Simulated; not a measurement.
Computed with DFT PBE, scalar-relativistic, plane waves, PAW. All cells share a 420 eV cutoff and Γ-centred k meshes spaced at most about 0.3 Å⁻¹ (about 0.25 or finer for metals, 2π included). Collinear spin in cells that started with moments and kept them past the coarse steps, no spin elsewhere.

Temperature and zero-point effects are left out.

Compare these two cells of Te3MoF, each relaxed at this level.

1. (site moments Mo 3.1 μB)

```cif
data_structure
_symmetry_space_group_name_H-M 'P4/mmm'
_symmetry_Int_Tables_number 123
_cell_length_a 5.8622
_cell_length_b 5.8622
_cell_length_c 5.4113
_cell_angle_alpha 90.000
_cell_angle_beta 90.000
_cell_angle_gamma 90.000
_cell_volume 185.96
loop_
_atom_site_label
_atom_site_type_symbol
_atom_site_symmetry_multiplicity
_atom_site_Wyckoff_symbol
_atom_site_fract_x
_atom_site_fract_y
_atom_site_fract_z
_atom_site_occupancy
Te1 Te 1 c 0.50000 0.50000 0.00000 1
Te2 Te 2 f 0.00000 0.50000 0.00000 1
Mo1 Mo 1 d 0.50000 0.50000 0.50000 1
F1 F 1 a 0.00000 0.00000 0.00000 1
```

2. (site moments Mo 3.6 μB)

```cif
data_structure
_symmetry_space_group_name_H-M 'Pm-3m'
_symmetry_Int_Tables_number 221
_cell_length_a 4.9857
_cell_length_b 4.9857
_cell_length_c 4.9857
_cell_angle_alpha 90.000
_cell_angle_beta 90.000
_cell_angle_gamma 90.000
_cell_volume 123.93
loop_
_atom_site_label
_atom_site_type_symbol
_atom_site_symmetry_multiplicity
_atom_site_Wyckoff_symbol
_atom_site_fract_x
_atom_site_fract_y
_atom_site_fract_z
_atom_site_occupancy
Te1 Te 3 d 0.00000 0.00000 0.50000 1
Mo1 Mo 1 b 0.50000 0.50000 0.50000 1
F1 F 1 a 0.00000 0.00000 0.00000 1
```

Question: Which would you expect to be lower, and how large is the difference?

Answer: Cell 2 is lower, by 120 meV/atom. Cell 1 has space group P4/mmm (No. 123), 37.2 Å³/atom and no gap on its mesh; cell 2 has the antiperovskite type, space group Pm-3m (No. 221), 24.8 Å³/atom and no gap. Counting F or Te atoms around Mo (for each partner element, those within 1.25 times its shortest distance or 1.15 times the sum of covalent radii, where it is the nearest in units of that sum or under 1.3; the shortest distance is added where it is long for a bond), cell 1 has Mo 2 and cell 2 has Mo 12 from 3.5 Å. Cell 1 holds Te–Te nets (shortest 2.93 Å); in cell 2 the shortest Te–Te distance is 3.53 Å. The denser one is the lower, and pressure would at first widen the difference. Even the lower one lies +0.65 eV/atom against the reference forms of the elements (uncorrected), so neither is stable at this level. In cell 1, around Te on a site of symmetry 4/mmm lie 2 Mo at 2.71 Å and 4 Te at 2.93 Å; Mo has 2 Te at 2.71 Å; F is surrounded by 4 Te at 2.93 Å (long contacts); 1 more site not described. In cell 2, Te has 2 F at 2.49 Å, 4 Mo at 3.53 Å and 8 Te at 3.53 Å; Mo is surrounded by 12 Te at 3.53 Å; around F lie 6 Te at 2.49 Å. Both come from invented guesses. A third cell relaxed alike, in P4/mmm, lies 0.93 eV/atom below the lower of the two.

Spin–orbit coupling, which can matter for Te, is left out. Another magnetic order may lie lower. Cells relaxed within their symmetry can be saddle points.

Timing: 3 of the runs behind this (PBE cell relaxation; inputs of 5 atoms) took 55 s to 3.5 min of wall time each, on one thread of Arm Neoverse V2. Launch command: `dft run input.yaml --threads 1 --pin off --max-ram 2560MiB --backend cpu --events-out ev --progress --plain --runs-dir out`. The hosts were shared, so the times are rough. The program was a development build.
